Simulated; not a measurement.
## TiTe in the zincblende structure

Computed with an electronic-structure code (plane waves, PAW, 500 eV cutoff): r²SCAN, scalar-relativistic, collinear spin, Γ-centred 10×10×10 mesh, 0.05 eV Gaussian smearing; PAW files: the program's generated set soft_2.

```cif
data_structure
_symmetry_space_group_name_H-M 'P 1'
_symmetry_Int_Tables_number 1
_cell_length_a 4.5851
_cell_length_b 4.5851
_cell_length_c 4.5851
_cell_angle_alpha 60.000
_cell_angle_beta 60.000
_cell_angle_gamma 60.000
_cell_volume 68.16
loop_
_atom_site_label
_atom_site_type_symbol
_atom_site_fract_x
_atom_site_fract_y
_atom_site_fract_z
_atom_site_occupancy
Ti1 Ti 0.00000 0.00000 0.00000 1
Te1 Te 0.25000 0.25000 0.25000 1
```

The start was a prototype's sites filled with these elements. The Crystallography Open Database lists the compound in space group P63/mmc, so this is a trial structure.

Magnetic state: ferromagnetic, site spin moments Ti 1.66; Te -0.06 μB.

The cell is relaxed to zero pressure at this level.

Path: Γ–X–U | K–Γ–L–W–X, with Γ = (0.000, 0.000, 0.000), X = (-0.500, -0.500, 0.000), U = (-0.375, -0.375, 0.250), K = (-0.375, 0.000, 0.375), L = (0.000, 0.000, 0.500), W = (-0.500, -0.250, 0.250) in reciprocal vectors of the calculation's cell.

Question: Is it a metal or an insulator, and if it has a gap, where are the band edges on this path?

Answer: A semimetal or zero-gap crystal: the filled and empty bands only touch or barely overlap.

Levels between -5 and 3 eV from the Fermi level at the path's named points:
| point | spin | below E_F (eV) | above E_F (eV) |
| --- | --- | --- | --- |
| Γ | up | -2.76 -2.76 -2.76 -0.47 -0.47 | 1.68 |
| Γ | down | -2.56 -2.56 -2.56 | 2.30 2.56 2.56 |
| X | up | -4.66 -2.85 -2.85 -0.32 -0.20 0.00 | 1.38 1.38 |
| X | down | -4.24 -2.71 -2.71 | 0.65 2.16 2.36 2.36 |
| U and K | up | -4.30 -3.58 -2.83 -0.17 -0.12 | 0.16 1.49 1.53 |
| U and K | down | -3.91 -3.36 -2.63 | 0.91 2.09 2.21 2.97 |
| L | up | -4.61 -2.80 -2.80 -0.20 -0.20 | 0.90 2.08 2.08 |
| L | down | -4.34 -2.52 -2.52 | 1.87 2.56 2.56 3.00 3.00 |
| W | up | -4.01 -3.86 -2.98 -0.22 -0.02 | 0.09 1.45 1.53 |
| W | down | -3.62 -3.56 -2.84 | 0.85 1.85 2.53 2.91 |

These numbers lack spin–orbit coupling. The run wasn't fully tested for a lower electronic state. Site moments are of spin, integrated over atomic spheres. The moments were started parallel, and the real magnetic order may be another.

The run behind this (2 atoms in its input, 3 SCF iterations) took 77 s of wall time on 2 threads of Arm Neoverse V2, with a peak memory of 1.2 GiB. Command: `dft run input.yaml --threads 2 --pin off --max-ram 2662MiB --backend cpu --events-out ev --progress --plain --runs-dir out`. The host was shared, and the program was a development build.
